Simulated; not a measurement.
# AlRu (P1): convergence with smearing width

Aim: find how far smearing width must go before the results for AlRu settle, at LDA. This setting moves, with any that are tied to it; all else stays.

Everything below comes from runs of the program. Logs are shortened: lines on timing, memory, paths and dates and some standing lists are left out, and cuts for length are marked.

### 1 The cell of the first run

The typed cell holds 2 atoms: a = 2.851 Å, b = 2.851 Å, c = 3.866 Å, α = 90.00°, β = 90.00°, γ = 90.00°.

The cell was built by a generator and needn't be a form met in nature.

The cell isn't the ideal one: atoms moved at random, drawn with an rms of 0.05 Å.

### 2 With smearing width 0.3 eV

input.yaml

```yaml
crystal:
  lattice:
    - [2.85071093, 0.0, 0.0]
    - [0.0, 2.85071093, 0.0]
    - [0.0, 0.0, 3.86602858]
  atoms:
    - { symbol: Al, position: [0.485826, 0.515476, 0.510569] }
    - { symbol: Ru, position: [0.004716, 0.008838, 0.013862] }
hamiltonian:
  xc: lda
  pseudopotentials: { kind: paw }
kpoints:
  mp_grid: { grid: [7, 7, 5] }
scf:
  occupations: { method: methfessel_paxton, width: 0.3 }
output:
  forces: true
  stress: true
  eigenvalues: true
```

Potentials or basis: built-in PAW.

Started as:

```
$ dft run input.yaml --threads 2 --pin off --max-ram 5632MiB --backend cpu --events-out ev --progress --plain --runs-dir out
```

It took 1.7 s on 2 threads of Arm Neoverse V2, shared host; peak memory 0.33 GiB.

What came out:

```yaml
Free_energy: -6271.4457 eV
Pressure: -25.5 GPa
Largest_force: 0.094 eV/Å
Band_gap_on_the_k_mesh: none (metal or under the smearing width)
```

### 3 With smearing width 0.2 eV

input.yaml, as its differences from that of step 2:

```diff
@@ -14,3 +14,3 @@
 scf:
-  occupations: { method: methfessel_paxton, width: 0.3 }
+  occupations: { method: methfessel_paxton, width: 0.2 }
 output:
```

Potentials or basis: built-in PAW.

Started as:

```
$ dft run input.yaml --threads 2 --pin off --max-ram 5632MiB --backend cpu --events-out ev --progress --plain --runs-dir out
```

Wall time 1.7 s (2 threads of Arm Neoverse V2, shared host); peak memory 0.33 GiB.

Results:

```
Free energy            : -6271.4460 eV
Pressure               : -25.5 GPa
Largest force          : 0.094 eV/Å
Band gap on the k mesh : none (metal or under the smearing width)
```

### 4 With smearing width 0.15 eV

input.yaml, as its differences from that of step 3:

```diff
@@ -14,3 +14,3 @@
 scf:
-  occupations: { method: methfessel_paxton, width: 0.2 }
+  occupations: { method: methfessel_paxton, width: 0.15 }
 output:
```

Started as:

```
$ dft run input.yaml --threads 2 --pin off --max-ram 5632MiB --backend cpu --events-out ev --progress --plain --runs-dir out
```

It took 1.7 s on 2 threads of Arm Neoverse V2, shared host; peak memory 0.33 GiB.

Results:

| Quantity | Value |
| --- | --- |
| Free energy | -6271.4455 eV |
| Pressure | -25.5 GPa |
| Largest force | 0.093 eV/Å |
| Band gap on the k mesh | none (metal or under the smearing width) |

### 5 With smearing width 0.1 eV

input.yaml, as its differences from that of step 4:

```diff
@@ -14,3 +14,3 @@
 scf:
-  occupations: { method: methfessel_paxton, width: 0.15 }
+  occupations: { method: methfessel_paxton, width: 0.1 }
 output:
```

Started as:

```
$ dft run input.yaml --threads 2 --pin off --max-ram 5632MiB --backend cpu --events-out ev --progress --plain --runs-dir out
```

It took 1.6 s on 2 threads of Arm Neoverse V2, shared host; peak memory 0.33 GiB.

Results:

```
Free energy            : -6271.4452 eV
Pressure               : -25.5 GPa
Largest force          : 0.092 eV/Å
Band gap on the k mesh : none (metal or under the smearing width)
```

### 6 With smearing width 0.05 eV

input.yaml, as its differences from that of step 5:

```diff
@@ -14,3 +14,3 @@
 scf:
-  occupations: { method: methfessel_paxton, width: 0.1 }
+  occupations: { method: methfessel_paxton, width: 0.05 }
 output:
```

Potentials or basis: built-in PAW.

Started as:

```
$ dft run input.yaml --threads 2 --pin off --max-ram 5632MiB --backend cpu --events-out ev --progress --plain --runs-dir out
```

Run time: 1.7 s. Hardware: 2 threads of Arm Neoverse V2, shared host; peak memory 0.33 GiB.

Results (log left out):

```yaml
Free_energy: -6271.4445 eV
Pressure: -25.5 GPa
Largest_force: 0.089 eV/Å
Band_gap_on_the_k_mesh: none (metal or under the smearing width)
```

### 7 With smearing width 0.025 eV

input.yaml, as its differences from that of step 6:

```diff
@@ -14,3 +14,3 @@
 scf:
-  occupations: { method: methfessel_paxton, width: 0.05 }
+  occupations: { method: methfessel_paxton, width: 0.025 }
 output:
```

Started as:

```
$ dft run input.yaml --threads 2 --pin off --max-ram 5632MiB --backend cpu --events-out ev --progress --plain --runs-dir out
```

It took 1.7 s on 2 threads of Arm Neoverse V2, shared host; peak memory 0.33 GiB.

It converged, with:

| Property | Result |
| --- | --- |
| Free energy | -6271.4443 eV |
| Pressure | -25.5 GPa |
| Largest force | 0.087 eV/Å |
| Band gap on the k mesh | none (metal or under the smearing width) |

### 8 With smearing width 0.01 eV

input.yaml, as its differences from that of step 7:

```diff
@@ -14,3 +14,3 @@
 scf:
-  occupations: { method: methfessel_paxton, width: 0.025 }
+  occupations: { method: methfessel_paxton, width: 0.01 }
 output:
```

Started as:

```
$ dft run input.yaml --threads 2 --pin off --max-ram 5632MiB --backend cpu --events-out ev --progress --plain --runs-dir out
```

It took 1.7 s on 2 threads of Arm Neoverse V2, shared host; peak memory 0.33 GiB.

The run converged. Its results:

| Property | Result |
| --- | --- |
| Free energy | -6271.4443 eV |
| Pressure | -25.5 GPa |
| Largest force | 0.088 eV/Å |
| Band gap on the k mesh | none (metal or under the smearing width) |

### 9 With smearing width 0.005 eV

input.yaml, as its differences from that of step 8:

```diff
@@ -14,3 +14,3 @@
 scf:
-  occupations: { method: methfessel_paxton, width: 0.01 }
+  occupations: { method: methfessel_paxton, width: 0.005 }
 output:
```

Potentials or basis: built-in PAW.

Started as:

```
$ dft run input.yaml --threads 2 --pin off --max-ram 5632MiB --backend cpu --events-out ev --progress --plain --runs-dir out
```

The log of the run:

```text
Warning: RAYON_NUM_THREADS=2 ignored (pool sized by the plan → 2); use --threads N
Engine: dft, aarch64-unknown-linux-gnu
Pseudopotentials: kind: paw
Pseudopotential: Al, paw, valence charge 3, recommended cutoff 420 eV (normal), Al.paw
Pseudopotential: Ru, paw, valence charge 16, recommended cutoff 420 eV (normal), Ru.paw
Functional definition: SPW92
  exchange = slater_x
  correlation = pw_c
Crystal: 2 atoms, lattice volume = 31.417 Å³
Basis set: ecut = 420 eV, 625 PW (Γ)
Bands: 14, of which v1, the nominal top of the filled ones, is band 10 counted from 1 (9 counted from 0)
Symmetry: 1 space group operations
Space group: P1 (ITA 1), of the structure as read, at distance tolerance 3.2e-5 Å
k-points: 123 of 245 (time reversal used)
Non-local potential: Al, projectors of the file, l = 0: 2, l = 1: 2, l = 2: 1
Non-local potential: Ru, projectors of the file, l = 0: 3, l = 1: 2, l = 2: 2, l = 3: 1
PAW form: soft (Blöchl's): semilocal exchange-correlation on the pseudo side does not see the compensation charge
PAW frozen core: Al, regenerated for the run's functional, and the local potential with it (the file was generated under x = pbe(κ = 0.804, μ = 0.2195149727645171), c = pbe(β = 0.06672455060314922))
PAW frozen core: Ru, regenerated for the run's functional, and the local potential with it (the file was generated under x = pbe(κ = 0.804, μ = 0.2195149727645171), c = pbe(β = 0.06672455060314922))
PAW one-centre angular grid: Al, 110 points (default); XC on 64 Gauss nodes
PAW one-centre angular grid: Ru, 590 points (default); XC on 64 Gauss nodes
Initial density: superposition of atomic densities (neutral atoms: chi_scale 0, normalization atom), corrected by the library's trained network
Initial wavefunctions: pseudopotential atomic-orbital guess
Functional: x = slater, c = lda
SCF iter   1: F=—  HF=-6271.444482 eV  |F-HF|=—  |Δ(HF+E_count)|=         —  Δρ=5.64e-3  dr2=3.94e-3  ethr=1.77e-3  ⟨swp⟩=5.7  Hψ=8889  notcnv=0
preconditioner: auto → none  [insulator: Δε(μ)=0.008 eV  Ē_g=7.536 eV  σ=0.005 eV  W_gap=0.81  n_scr=6 (ndim 8)  ℏωp=22.0 eV  f_vac=0.000  D(μ)=7.32/eV (n_scr^D=134)  ε∞_Penn≈9.5]
SCF iter   2: F=—  HF=-6271.444223 eV  |F-HF|=—  |Δ(HF+E_count)|=   2.59e-4  S|Δr|=    0.00e0  Δρ=2.32e-3  dr2=5.19e-4  ethr=2.07e-5  ⟨swp⟩=2.0  Hψ=4373  notcnv=0  defer=49
SCF iter   3: F=—  HF=-6271.444269 eV  |F-HF|=—  |Δ(HF+E_count)|=   4.67e-5  S|Δr|=    0.00e0  Δρ=1.16e-3  dr2=1.41e-4  ethr=2.73e-6  ⟨swp⟩=2.0  Hψ=3347  notcnv=0  defer=49
SCF iter   4: F=—  HF=-6271.444253 eV  |F-HF|=—  |Δ(HF+E_count)|=   1.59e-5  S|Δr|=    0.00e0  Δρ=6.76e-4  dr2=4.69e-5  ethr=7.43e-7  ⟨swp⟩=1.1  Hψ=1708  notcnv=0  defer=49
SCF iter   5: F=—  HF=-6271.444248 eV  |F-HF|=—  |Δ(HF+E_count)|=   5.11e-6  S|Δr|=    0.00e0  Δρ=1.15e-4  dr2=1.64e-6  ethr=2.47e-7  ⟨swp⟩=1.0  Hψ=1673  notcnv=0  defer=49
SCF iter   6: F=—  HF=-6271.444248 eV  |F-HF|=—  |Δ(HF+E_count)|=   8.95e-8  S|Δr|=    0.00e0  Δρ=3.41e-5  dr2=1.50e-7  ethr=8.65e-9  ⟨swp⟩=1.0  Hψ=1673  notcnv=0  defer=49
SCF iter   7: F=-6271.444248 eV  HF=-6271.444248 eV  |F-HF|=4.45e-9  |Δ(HF+E_count)|=  3.83e-10  S|Δr|=    0.00e0  Δρ=7.67e-6  dr2=7.95e-9  ethr=5.26e-10  ⟨swp⟩=5.0  Hψ=5740  notcnv=0
SCF 1 converged in 7 iterations: F = -6271.444248 eV  dr2 = 7.95e-9
SCF converged after 7 iterations
Stability not checked: this state was not tested for a lower state beside it, because cold or Methfessel-Paxton smearing, or corrected tetrahedra, fill the levels in a way that the test cannot read (fill_not_monotonic; see scf.lower_state_search)
Free energy (F): -6271.444248 eV
Harris-Foulkes:  -6271.444248 eV  (|F-HF|=4.45e-9)
Internal energy: -6271.444240 eV  (E = F + TS)
E sigma→0 (E₀):  -6271.444246 eV
Entropy (-TS):   -0.000008 eV (-0.004 meV/atom)
Fermi energy:    13.277340 eV
--- Per-component energies (eV) ---
  E_band       = -172.314348
  E_kinetic    = 535.718030
  E_local      = -2029.055434  (includes V_loc(G=0)·N_el)
  E_nonlocal   = 360.177123
  E_hartree    = 728.333196
  E_xc         = -227.228710
  E_vxc        = -266.117596  (∫ρ·V_xc dr)
  E_paw        = -3785.131628  (= ΣΔE_a)
  E_vpaw       = -229.701688  (= ΣTr[D̂ρ^β])
  E_aug_tail   = -0.000229  (compensation charges beyond the density's cutoff)
  E_ewald      = -1854.883988
  E_core_change = 0.627401  (= ΣΔE_core)
  E_smearing   = -0.000008  (= −TS)
  E_closure    = 0.000000  (closes the sum)
  Σ components = -6271.444248   (vs F -6271.444248, Δ=0.00e0)
--- Forces (eV/Å), atoms counted from 1 ---
  atom   1  Al     0.07729795    -0.02712730     0.03083011
  atom   2  Ru    -0.07730990     0.02713562    -0.03090024
  max |Σ_I F_I| component: 7.01e-5 eV/Å
--- Stress (GPa, compression-positive) ---
      -21.242807      -0.038021       0.049110
       -0.038021     -21.173442      -0.017347
        0.049110      -0.017347     -34.129006
  P = ⅓ Tr σ = -25.5151 GPa (-255.151 kbar)
--- Band table (eV; the first three rows and the last of 123) ---
  k-point 0: bands = ["-58.5780", "-28.5962", "-28.4945", "-28.4928", "4.0793", "9.8586", "10.0387", "13.1758", "13.1848", "13.8138", "14.1857", "19.9371", "21.2100", "21.2317"]
  k-point 1: bands = ["-58.5779", "-28.6006", "-28.4944", "-28.4927", "4.5166", "9.4265", "10.0903", "12.9058", "13.0414", "13.0569", "14.1936", "21.5758", "21.8848", "21.9128"]
  k-point 2: bands = ["-58.5777", "-28.6076", "-28.4941", "-28.4924", "5.6625", "8.0091", "10.1768", "12.3022", "12.8292", "12.8312", "14.2064", "21.2341", "23.3611", "23.6373"]
  k-point 122: bands = ["-58.5458", "-28.7881", "-28.5619", "-28.5256", "7.7641", "9.4679", "10.6297", "11.2512", "12.6650", "12.8461", "15.6165", "17.5982", "19.9670", "21.6839"]
```

Wall time 1.8 s (2 threads of Arm Neoverse V2, shared host); peak memory 0.33 GiB.

What came out:

| Item | Value |
| --- | --- |
| Free energy | -6271.4442 eV |
| Pressure | -25.5 GPa |
| Largest force | 0.088 eV/Å |
| Band gap on the k mesh | none (metal or under the smearing width) |

### 10 The series at a glance

```
smearing width  energy less the tightest run, at zero smearing (meV/atom)  largest force (eV/Å)  SCF cycles  CPU time (s)  peak memory (GiB)
        0.3 eV                                                      -1.23                 0.094           6           3.2               0.33
        0.2 eV                                                      -0.67                 0.094           6           3.2               0.33
       0.15 eV                                                      -0.49                 0.093           6           3.2               0.33
        0.1 eV                                                      -0.36                 0.092           5           3.1               0.33
       0.05 eV                                                      -0.06                 0.089           6           3.3               0.33
      0.025 eV                                                      -0.03                 0.087           6           3.3               0.33
       0.01 eV                                                       0.00                 0.088           6           3.2               0.33
      0.005 eV                                                       0.00                 0.088           7           3.4               0.33
```

Against the tightest run, the energy stays within 1 meV/atom from 0.2 eV on; the largest force stays within 0.005 eV/Å from 0.1 eV on. Narrower smearing needs a denser k mesh, so at a fixed mesh the narrowest width isn't the most accurate. The tightest run that finished is the yardstick and may itself not be fully converged.

Caveats: the PAW data sets come from PBE, with cores solved anew for the run's functional, which leaves a small shift of forces and pressure.
